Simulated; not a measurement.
Theory: DFT PBE, scalar-relativistic, plane waves, PAW. Settings: cutoff 420 eV, Γ-centred meshes spaced at most about 0.3 Å⁻¹, and about 0.25 Å⁻¹ or finer for metals (2π included), Gaussian smearing. No spin polarisation.

These are static total energies at zero pressure.

Problem. Which of these relaxed structures of Zn2SeS is the lowest in energy?
A. Space group P3m1 (No. 156), trigonal, a = 3.950 Å, c = 12.933 Å. Zn on its first site is surrounded by 1 S at 2.35 Å and 3 Se at 2.45 Å; around Zn on its second site lie 3 S at 2.39 Å and 1 Se at 2.48 Å; around Se on its first site lie 4 Zn at 2.45–2.48 Å; S on its first site is surrounded by 4 Zn at 2.35–2.40 Å; 4 more sites not described.
B. Space group I-4m2 (No. 119), tetragonal, a = 3.590 Å, c = 11.904 Å. Zn is surrounded by 2 S at 2.38 Å, 1 Zn at 2.83 Å and 4 Se at 2.90 Å; around Se lie 8 Zn at 2.90 Å, 4 S at 3.48 Å and 4 Se at 3.59 Å; S has 4 Zn at 2.38 Å and 4 Se at 3.48 Å.

Solution. A. The other, B, lies 0.47 eV/atom higher. Counting S or Se atoms around Zn (for each partner element, those within 1.25 times its shortest distance or 1.15 times the sum of covalent radii, where it is the nearest in units of that sum or under 1.3; a plus sign parts groups by distance over the sum of covalent radii): A has Zn 4; B has Zn 2+4. Both come from invented guesses. Shaken at random and relaxed again, A came back. The lowest form computed isn't among them: it has Se and S ordered on zinc blende sites, space group I-42d (No. 122), 21.8 Å³/atom and lies 8 meV/atom below the best shown.

Cells without such a test can be saddle points. Some candidate types were left out of the draw beforehand, so a known form may be missing.
